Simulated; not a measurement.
## A decomposition energy, worked out: InGa3N4

Method: DFT PBE, scalar-relativistic, plane waves, PAW. Settings: cutoff 420 eV, Γ-centred meshes spaced at most about 0.3 Å⁻¹ (2π included), Gaussian smearing. No spin polarisation.

Formation energies are uncorrected and refer to the elements' standard structures at the same level (N₂ as a molecule).

Temperature and zero-point effects are left out.

A trial structure of InGa3N4 (reached from: In and Ga ordered on zinc blende sites; relaxed: space group I-42m (No. 121), a = 4.679 Å, c = 9.307 Å) has a formation energy of -0.269 eV/atom. At its composition the lowest mixture among the elements and 10 reference phases computed alike (others may be missing) consists of these:

```
       phase             source  ΔE_f (eV/atom)
  In (solid)            element          -0.002
    N2 (gas)            element           0.000
GaN (P6_3mc)  Materials Project          -0.443
```

The lowest database cell of In (-0.002) lies slightly below the reference, hence the non-zero entry.

Question: Write the balanced decomposition and find its energy per atom, per formula unit and per mole of formula units.

Answer: Balancing In, Ga and N gives 2 InGa3N4 → 2 In + N2 + 6 GaN. The left side holds 16 atoms, and the products take 2/16 (In), 2/16 (N2) and 12/16 (GaN) of them. The mixture therefore lies at 2/16 × (-0.002) + 2/16 × (0.000) + 12/16 × (-0.443) = -0.333 eV/atom. The reaction energy is -0.333 − (-0.269) = -0.064 eV/atom. Times 8 atoms that is -0.512 eV per InGa3N4, and times 96.485 it is -49 kJ per mole of InGa3N4. Decomposition is downhill, so the trial structure is unstable against this mixture. Entropy of the gas would favour the products further at finite temperature.
